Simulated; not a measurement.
## What settings do to one calculation: Bi started on an O site next to Bi started on an O site in β-Ga2O3, 20 atoms, charge −2

unnamed code (PAW, plane waves), atoms fixed. The base input:

```yaml
crystal:
  lattice:
    - [12.277475, 0.000000, 0.000875]
    - [0.000000, 3.047256, 0.000000]
    - [-1.378590, 0.000000, 5.644573]
  atoms:
    - { symbol: Ga, position: [0.398266, 0.513646, 0.191622] }
    - { symbol: Ga, position: [0.158718, 0.504332, 0.318855] }
    - { symbol: Ga, position: [0.085072, 0.022598, 0.810172] }
    - { symbol: Ga, position: [0.911660, 0.972543, 0.197067] }
    - { symbol: Ga, position: [0.652975, 0.995867, 0.335130] }
    - { symbol: Ga, position: [0.337309, 0.982064, 0.684745] }
    - { symbol: Ga, position: [0.581328, 0.466124, 0.775345] }
    - { symbol: Ga, position: [0.830201, 0.502849, 0.670195] }
    - { symbol: Bi, position: [0.334038, 0.526195, 0.883216] }
    - { symbol: Bi, position: [0.326595, 0.546043, 0.429054] }
    - { symbol: O, position: [0.995682, 0.525847, 0.755469] }
    - { symbol: O, position: [0.171090, 0.034877, 0.121388] }
    - { symbol: O, position: [0.840875, 0.015234, 0.891977] }
    - { symbol: O, position: [0.164315, 0.989443, 0.550026] }
    - { symbol: O, position: [0.837356, 0.976550, 0.449898] }
    - { symbol: O, position: [0.487534, 0.951466, 0.251391] }
    - { symbol: O, position: [0.509979, 0.954569, 0.752828] }
    - { symbol: O, position: [0.665659, 0.503844, 0.113842] }
    - { symbol: O, position: [0.669499, 0.500811, 0.557913] }
    - { symbol: O, position: [0.002137, 0.508790, 0.264577] }
kpoints:
  mp_grid: { grid: [2, 2, 2], shift: [0.5, 0.5, 0.5] }
hamiltonian:
  xc: pbesol
total_charge: -2
scf:
  occupations: { method: fermi_dirac, width: 0.01 }
output:
  forces: true
  eigenvalues: true
  populations: true
  charged_corrections: { epsilon: 10.2 }
  write_density: true
  write_potential: true
  elf: true
  volumetric_format: npy
```

Command:

```sh
dft run in.yaml --threads 8 --pin off --max-ram 13300MiB --runs-dir r --events-out ev --progress --plain
```

It converged in 15 iterations and 3.4 s of wall time on 8 threads of a Platinum 8488C processor, on a host shared with other runs; peak host memory 0.86 GiB; largest force component 26.48 eV/Å. The cutoff was the default, 420 eV. The base isn't a converged reference: it has few k points, and its atoms are unrelaxed, some of them close together, so close that their PAW spheres overlap, which can drive the changes below. Each run below changes the keys shown and caps the iterations.

```
run                                                                                    changed     ending  iterations  free energy less the base (meV per atom)  rms change of forces (eV/Å)  change of pressure (GPa)  wall time (s, shared host)
  1                                                               ecutrho_ratio 3, max_iter 60  converged          15                                       0.0                        0.000                         –                     2.3 CPU
  2                                                                 dispersion d4, max_iter 60  converged          15                                other zero                        0.015                         –                     2.4 CPU
  3                                                                        xc pbe, max_iter 50  converged          15                                other zero                        0.187                         –                     2.9 CPU
  4                                         xc lda, xc_grid 3 (2 is the default), max_iter 100  converged          15                                other zero                        0.190                         –                     2.3 CPU
  5                               accuracy low (cutoff and grids as in the base), max_iter 100  converged          15                                       0.0                        0.000                         –                       3 CPU
  6                              accuracy high, n_extra_bands 60, max_iter 100, total_charge 4  converged          30                                other zero                        2.613                         –                     4.6 CPU
  7                                             ecutrho_ratio 3, mixing beta 0.6, max_iter 100  converged          14                                       0.0                        0.000                         –                     2.9 CPU
  8  initial_magnetization 1, max_iter 60, k points a 2×2×2 mesh centred on Γ, total_charge -4  converged          17                                other zero                        1.053                         –                       5 CPU
```

«Other zero»: another functional, charge or dispersion term moves the zero of energy, so the difference says nothing of accuracy.

Which changes leave the result alone, and which of the same physical model moves the forces most?

The forces move by under 0.002 eV/Å in runs 1, 5, 7. Among the runs with the same functional, charge and dispersion term, none moves them by over 0.01 eV/Å.

Hardware used for the timed runs behind this: 8 threads of Intel Xeon Platinum 8488C. The machines were shared with other jobs. The program was a development build.
